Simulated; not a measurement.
# CuO, one cell by several methods

```
CELL_PARAMETERS angstrom
3.14794 0.00000 0.00000
-1.57397 2.72620 0.00000
0.00000 0.00000 5.38604
ATOMIC_POSITIONS crystal
Cu 0.33333 0.66667 0.00882
Cu 0.66667 0.33333 0.50882
O 0.33333 0.66667 0.36718
O 0.66667 0.33333 0.86718
```

Atoms are numbered in the order listed.

The structure comes from a relaxation in the same program, started in the wurtzite type, and has space group P6_3mc. Whether it is a known phase or the ground state wasn't checked.

Methods: DFT, PBE, PAW with the program's default frozen-core files, scalar-relativistic; DFT, PBE, all-electron PAW with datasets made for the crystal, scalar-relativistic; DFT, PBE, all-electron LAPW, scalar-relativistic.

For PAW: a Γ-centred 13×13×7 k mesh, Fermi–Dirac smearing of 0.05 eV, cutoff 420 eV, no spin polarisation. The crystal-made all-electron datasets (AE datasets) take a cutoff of 480 eV at this cell. LAPW targets a basis error of 1 meV/atom. The runs share mesh, smearing and spin set-up. Plane-wave (PAW) pressures include the program's estimate of the Pulay term.

Stress and pressure are positive in compression.

In a metal, gradients converge slowly with the k mesh: the values move by tens of per cent from one mesh to another, at times in sign, so only the comparison on one mesh counts.

Levels count from the Fermi level.

```tsv
quantity	PAW	AE datasets	LAPW
pressure (GPa)	0.00	0.03	0.03
highest filled level at H (eV)	-0.489	-0.489	-0.489
lowest empty level at H (eV)	7.983	7.982	7.982
highest filled level at A (eV)	-0.797	-0.795	-0.795
lowest empty level at A (eV)	0.312	0.311	0.311
highest filled level at K (eV)	-0.451	-0.451	-0.451
lowest empty level at K (eV)	7.534	7.531	7.531
field gradient Vzz at Cu1 (10²¹ V/m²)	-0.89	-0.88	–
```

PAW's pressure differs from the LAPW value by -0.02 GPa.

Cost: 3 timed runs behind this (inputs of 4 atoms) took 61 s to 2.3 min of wall time each, on one thread of AMD EPYC 7R43 (Zen 3). Launch command: `dft run input.yaml --threads 1 --pin off --max-ram 4096MiB --backend cpu --events-out ev --progress --plain --runs-dir out`. The hosts were shared, so the times are rough. The program was a development build.
